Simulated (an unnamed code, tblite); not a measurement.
SrTe: GFN1-xTB, run from Python

These are simulated results from tblite 0.8.0, not measurements. The cell was built from a prototype and was relaxed with r2SCAN in plane waves (unnamed code). Not every such cell is a known phase. All runs are without spin polarisation.

It is hexagonal, P6_3/mmc (No. 194); a = 5.677 Å, c = 6.642 Å in the conventional setting, 46.35 Å³ an atom. Around Sr lie 5 Te at 3.28–3.32 Å; around Te lie 5 Sr at 3.28–3.32 Å.

tblite solves periodic systems at the zone centre alone, so the script builds a cluster of 2×2×2 conventional cells (32 atoms), which folds in a coarse mesh of k points.

The script, run.py:

```python
import json
from ase import Atoms
from ase.build import make_supercell
from ase.units import Bohr, GPa, Hartree
from tblite.interface import Calculator

atoms = Atoms(['Sr', 'Sr', 'Te', 'Te'],
              cell=[[5.6769462, 0.0, 0.0], [-2.8384731, 4.91637962, 0.0], [0.0, 0.0, 6.6421013]],
              scaled_positions=[[0.333333333, 0.666666667, 0.25], [0.666666667, 0.333333333, 0.75], [0.666666667, 0.333333333, 0.25], [0.333333333, 0.666666667, 0.75]],
              pbc=True)
cluster = make_supercell(atoms, [[2, 0, 0], [0, 2, 0], [0, 0, 2]])
calc = Calculator('GFN1-xTB', cluster.numbers, cluster.positions / Bohr, lattice=cluster.cell[:] / Bohr, periodic=cluster.pbc)
calc.set('temperature', 0.02 / Hartree)
calc.set('max-iter', 150)
res = calc.singlepoint()
levels = res.get('orbital-energies') * Hartree
nv = round(res.get('orbital-occupations').sum() / 2)
cells = len(cluster) // len(atoms)
out = {'energy_per_cell': res.get('energy') * Hartree / cells, 'homo': levels[nv - 1], 'lumo': levels[nv],
       'stress': (-res.get('virial') * Hartree / cluster.get_volume() / GPa).tolist(), 'charges': res.get('charges')[:len(atoms)].tolist(), 'electrons': 2 * nv / cells}
json.dump(out, open('results.json', 'w'))
for key, value in out.items():
    print(key, value)
```

Command: `python run.py`.

Output:

```
------------------------------------------------------------
  cycle        total energy    energy error   density error
------------------------------------------------------------
      1     -71.46173464543  -7.1360318E+01   8.4231194E-01
      2      859.1891207944   9.3065086E+02   1.0849660E+00
      3      1724.841447078   8.6565233E+02   1.4925903E+00
      4      146.1302009546  -1.5787112E+03   6.4464975E-01
      5      164.3224496320   1.8192249E+01   5.5190845E-01
      6     -72.23169424275  -2.3655414E+02   1.1307876E-01
      7      1262.348704092   1.3345804E+03   1.3462524E+00
      8      1516.307463618   2.5395876E+02   1.4570764E+00
      9      750.4333725170  -7.6587409E+02   1.0359646E+00
     10      45.35460641643  -7.0507877E+02   4.4447764E-01
     11     -4.815303641633  -5.0169910E+01   3.1884225E-01
     12     -55.27847310933  -5.0463169E+01   1.4758833E-01
     13     -63.75825397453  -8.4797809E+00   1.2813596E-01
     14     -67.94345641344  -4.1852024E+00   8.7649540E-02
     15     -71.81777110341  -3.8743147E+00   4.6561430E-02
     16     -72.26692679270  -4.4915569E-01   2.0913516E-02
     17     -71.99563899687   2.7128780E-01   3.3344680E-02
     18     -72.13115094666  -1.3551195E-01   2.0252314E-02
     19     -72.26726576485  -1.3611482E-01   5.6656389E-03
     20     -72.15360837927   1.1365739E-01   1.3063245E-02
     21     -72.26706483040  -1.1345645E-01   2.8565631E-03
     22     -72.25806903133   8.9957991E-03   3.6431952E-03
     23     -72.26710738985  -9.0383585E-03   1.0437075E-03
     24     -72.26732680468  -2.1941482E-04   6.1172352E-04
     25     -72.26742810535  -1.0130067E-04   4.4424950E-04
     26     -72.26756880514  -1.4069979E-04   6.8006602E-05
     27     -72.26756629256   2.5125788E-06   6.5885975E-05
     28     -72.26756890667  -2.6141165E-06   5.1370673E-06
     29     -72.26756890870  -2.0272495E-09   5.5405764E-06
------------------------------------------------------------

energy_per_cell -245.81258932715443
homo 26.666254712231392
lumo 29.757418897413636
stress [[-5.852955236095709, -0.00520603608791233, -0.0006573787139266675], [-0.005206036087912435, -5.858966626752548, 0.00037953777825932975], [-0.0006573787139266633, 0.000379537778259364, -6.728510796326888]]
charges [0.7427929958939858, 0.7461848441691, -0.7449384707704746, -0.7433044594231412]
electrons 16.0
```

The cycle table is in hartree for the whole cluster, and the lines after it are in eV (the energy for one cell). The printed stress is in GPa and positive in compression, and the pressure is its mean diagonal.

GFN1-xTB gives a gap of 3.09 eV. On the same cell, plane-wave PBE (unnamed code, 6×6×4 k points and the special points) gives a gap of 2.15 eV and r2SCAN a gap of 2.54 eV; on shared hosts these took about 6.6 and 17 core-seconds on the 4-atom cell. Spin-orbit coupling, left out in all these runs, can cut or reorder the gap by tenths of an eV, up to about 1 eV with Pb or Bi. xTB was fitted to molecules, so gaps, charges and pressures of solids can be far off, and the gap also depends on the size of the cluster.

The same script was run on cells scaled at fixed shape and fractional coordinates:

| volume (Å³/atom) | energy (meV/atom) | pressure (GPa, positive in compression) | gap (eV) |
| --- | --- | --- | --- |
| 40.78 | -178.9 | -3.78 | 4.01 |
| 43.56 | -99.4 | -5.25 | 3.53 |
| 46.35 | 0.0 | -6.15 | 3.09 |
| 49.13 | 111.7 | -6.69 | 2.70 |
| 51.91 | 231.0 | -7.03 | 2.34 |

The minimum lies beyond the smallest of these volumes.

xTB was fitted mostly to molecules, and a small cluster samples few k points, so gaps, pressures and kinks along a curve can be far from a solid's.

No spin-orbit coupling is included; it can move band edges with weight on the heavy atoms by tenths of an eV.
